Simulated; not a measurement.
Computed with DFT PBE, scalar-relativistic, plane waves, PAW. All cells share a 420 eV cutoff and Γ-centred k meshes spaced at most about 0.3 Å⁻¹ (2π included). No spin polarisation.

These are static total energies at zero pressure.

Two relaxed structures of Zn₃CdSe₄:

A.

Space group P3m1 (No. 156). a = 4.121 Å, b = 4.121 Å, c = 13.624 Å, α = 90.00°, β = 90.00°, γ = 120.00°
```tsv
atom	site	symmetry	x	y	z
Zn	1a	3m.	0.0000	0.0000	0.7504
Zn	1c	3m.	0.6667	0.3333	0.5088
Zn	1c	3m.	0.6667	0.3333	0.9913
Cd	1a	3m.	0.0000	0.0000	0.2539
Se	1a	3m.	0.0000	0.0000	0.4498
Se	1a	3m.	0.0000	0.0000	0.9330
Se	1c	3m.	0.6667	0.3333	0.1732
Se	1c	3m.	0.6667	0.3333	0.6914
```

B.

Space group I-42m (No. 121). a = 5.851 Å, b = 5.851 Å, c = 11.667 Å, α = 90.00°, β = 90.00°, γ = 90.00°
```csv
atom,site,symmetry,x,y,z
Zn,4d,-4..,0.5000,0.0000,0.2500
Zn,2b,-42m,0.5000,0.5000,0.0000
Cd,2a,-42m,0.0000,0.0000,0.0000
Se,8i,..m,0.7367,0.2633,0.1307
```

**Question.** Which form is favoured at zero pressure, and by what margin per atom?

**Answer.** B is lower, by 15 meV/atom. A has Zn and Cd ordered on wurtzite sites, space group P3m1 (No. 156), 25.0 Å³/atom and a gap of 0.78 eV on its mesh; B has Zn and Cd ordered on zinc blende sites, space group I-42m (No. 121), 25.0 Å³/atom and a gap of 0.93 eV. In A, around Zn on its first site lie 4 Se at 2.49–2.51 Å; Cd has 4 Se at 2.62–2.67 Å; around Se on its first site lie 3 Zn at 2.51 Å and 1 Cd at 2.67 Å; 5 more sites not described. In B, around Zn on a site of symmetry -4 lie 4 Se at 2.50 Å; around Cd lie 4 Se at 2.66 Å; Se has 3 Zn at 2.48–2.50 Å and 1 Cd at 2.66 Å; 1 more site not described. Both come from invented guesses.

Kohn–Sham gaps at this level usually fall short of measured ones. Cells relaxed within their symmetry can be saddle points.
